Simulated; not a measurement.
LaCuSb₂, a known structure type with other elements, at an estimated volume

```
CELL_PARAMETERS angstrom
4.36505 0.00000 0.00000
0.00000 4.36505 0.00000
0.00000 0.00000 10.14056
ATOMIC_POSITIONS crystal
La 0.25000 0.25000 0.74480
La 0.75000 0.75000 0.25520
Cu 0.75000 0.25000 0.00000
Cu 0.25000 0.75000 0.00000
Sb 0.75000 0.25000 0.50000
Sb 0.25000 0.75000 0.50000
Sb 0.25000 0.25000 0.16450
Sb 0.75000 0.75000 0.83550
```

Method: PBE, no spin polarisation; PAW, plane waves to 420 eV, 8×8×4 Γ-centred mesh, fermi-dirac occupations (width 0.1 eV), atoms fixed.

Is it stable against the elements?

-0.70 eV an atom against the elements' usual phases (free molecules for gases, crystals otherwise, with no correction for O₂ or N₂), so it is bound against them; other compounds may still compete. Relaxing would lower it.

Is there a gap?

It is a metal, with about 2.3 states/eV a cell as the mean within 0.25 eV of the Fermi level, mostly Sb p (55 %) and La d (19 %).

What do density and ELF say about some of the short contacts?

Cu–Sb at 2.75 Å: least valence density 0.28 e/Å³ and ELF 0.31 there. Cu–Cu at 3.09 Å: least valence density 0.14 e/Å³ and ELF 0.22 there. Sb–Sb at 3.09 Å: least valence density 0.25 e/Å³ and ELF 0.47 there. These are pseudo-fields; inside the PAW spheres they differ from the all-electron ones.

Give the Bader charges.

Bader charges in e: La +1.35, Cu -0.12, Sb -0.72 to -0.51. In the mean La gives up most and Sb takes most.

Which atom feels the largest force, and which way?

The largest is on Sb7 (and as large on other atoms): 0.83 eV/Å, components (0.00, 0.00, -0.83). It makes 53° with the line to a nearest neighbour, Cu3 at 2.75 Å.

Origin: a known structure type with other elements, at an estimated volume, so it need not be a known compound. Caveats: f levels without a U or exact exchange are poorly placed.

Time and hardware: the run behind this (8 atoms in its input) needed 97 s on one thread (processor not recorded). The program was a development build.
